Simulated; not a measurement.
SrTe (CsCl type), relaxed with r2SCAN. Space group Pm-3m (No. 221), cubic; a = 4.079 Å in the conventional setting, 33.93 Å³ an atom. Sr has 8 Te at 3.53 Å; Te has 8 Sr at 3.53 Å.

The axes x, y and z are those of this cell:
```yaml
crystal:
  lattice:
    - [4.07897, 0.00000, 0.00000]
    - [0.00000, 4.07897, 0.00000]
    - [0.00000, 0.00000, 4.07897]
  atoms:
    - { symbol: Sr, position: [0.00000, 0.00000, 0.00000] }
    - { symbol: Te, position: [0.50000, 0.50000, 0.50000] }
```

Unstrained: The PBE gap is direct at M: 0.472 eV. r2SCAN gives a direct gap of 0.908 eV at M. HSE06 gives a direct gap of 1.082 eV at M. Meshes: PBE 6×6×6, r2SCAN 6×6×6, HSE06 4×4×4. Strains are changes of length per length. After each strain the atoms were relaxed again with r2SCAN in this cell and within any symmetry left, so distortions that break it or need a larger cell weren't tested; points keep the names that they have in the unstrained zone. Simulation only: spin-unpolarised, and no claim that this is the phase found in nature.

Q: One strain changed the r2SCAN stress by xx -1.78, yy -1.78, zz -1.78 GPa (compression positive) and the gap by +0.077 eV (PBE), +0.077 eV (r2SCAN), +0.072 eV (HSE06). Which kind of strain was it, and roughly how large?

A: Isotropic +1.75 % on every length. The pattern of the stress gives the kind; the size needs the stiffness, so it is an estimate.

Q: Apply uniaxial -1.35 % along x, other directions held. How far does the gap move, against the unstrained cell?

A: PBE: the gap goes from 0.472 to 0.328 eV (-0.144 eV). r2SCAN: the gap goes from 0.908 to 0.758 eV (-0.150 eV). HSE06: the gap goes from 1.082 to 0.936 eV (-0.146 eV). The r2SCAN energy rises by 2.1 meV an atom.

Spin-orbit coupling is left out, which matters wherever the heavy atoms make up the band edges.

The meshes of the hybrids are coarse, so their gaps aren't converged to the digits shown.

Timing: 12 timed runs behind this (inputs of 2 atoms) took 0.79 to 27 s of wall time each (median 3.4 s), on 2 to 4 threads of Arm Neoverse V1. Of these: PBE single point (2 runs), 0.79 to 1.1 s each on 4 threads; PBE band structure, 1.9 s on 2 threads; r2SCAN single point (3 runs), 1.6 to 2.5 s each on 2 to 4 threads; PBE relaxation, 4.2 s on 2 threads; r2SCAN relaxation, 5.1 s on 2 threads; HSE06 single point (3 runs), 15 to 27 s each on 2 to 4 threads. The times give a sense of scale, and aren't a controlled comparison. The hosts were shared, so the times are rough. The program was a development build.
